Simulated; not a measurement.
Below is a relaxed structure of CsGe2O4. The cell was found from a structure generator's guess, not taken from experiment.

All numbers below come from DFT PBE, scalar-relativistic, plane waves, PAW. Cutoff 420 eV, Γ-centred mesh, Gaussian smearing, no spin polarisation.

```
CELL_PARAMETERS angstrom
5.62259 0.00000 0.00000
0.00000 5.62259 0.00000
0.00000 0.00000 9.12010
ATOMIC_POSITIONS crystal
Cs 0.50000 0.50000 0.00000
Cs 0.50000 0.50000 0.50000
Ge 0.50000 0.00000 0.75000
Ge 0.00000 0.50000 0.25000
Ge 0.00000 0.00000 0.00000
Ge 0.00000 0.00000 0.50000
O 0.26462 0.92819 0.89447
O 0.73538 0.07181 0.89447
O 0.26462 0.07181 0.60553
O 0.73538 0.92819 0.60553
O 0.07181 0.26462 0.10553
O 0.92819 0.73538 0.10553
O 0.92819 0.26462 0.39447
O 0.07181 0.73538 0.39447
```

Energies over the elements count from the elements' standard structures at the same level (O₂ as a molecule), with no fitted energy shifts.

Question: Find its symmetry and describe it.

Answer: P-42c (No. 112). Conventional cell: a = 5.623 Å, c = 9.120 Å. Cs is surrounded by 4 O at 2.91 Å, 4 O at 3.61 Å, 4 Ge at 3.62 Å and 4 Ge at 3.98 Å; around Ge on a site of symmetry 222 lie 4 O at 1.91 Å, 4 Cs at 3.62 Å and 4 Ge at 3.62 Å; Ge on a site of symmetry -4 has 4 O at 1.82 Å, 4 Ge at 3.62 Å, 4 O at 3.91 Å and 4 Cs at 3.98 Å; O is surrounded by 2 Ge at 1.82–1.91 Å, 4 O at 2.76–2.91 Å and 1 Cs at 2.91 Å.

Question: How far does it lie from the elements in energy?

Answer: −1.30 eV/atom. It lies below the elements, which doesn't yet make it stable against other compounds or structures.

Question: Is it a metal?

Answer: Yes, bands cross the Fermi level on the 8×8×4 mesh, though with few states there, as in a semimetal.

Question: From what recipe could a structure generator have reached it?

Answer: One such recipe: 4-connected net, bridging atoms on its edges, bridges bent, guests in its cages (P-42c, No. 112). Other recipes can lead to the same cell.

The last run used an 8×8×4 mesh (in the run's order of axes) for its 14-atom cell and Gaussian smearing of 0.10 eV. Symmetry constrained the relaxation, so the result can be a saddle point.

Wall time of the runs with 14 atoms in the input, where recorded: PBE single point, 15 s; PBE cell relaxation (2 runs), 4.9 to 6 min each. They ran on one thread of Arm Neoverse V2. Launch command: `dft run input.yaml --threads 1 --pin off --max-ram 2560MiB --backend cpu --events-out ev --progress --plain --runs-dir out`. This isn't a like-for-like benchmark. The hosts were shared, and the program was a development build.
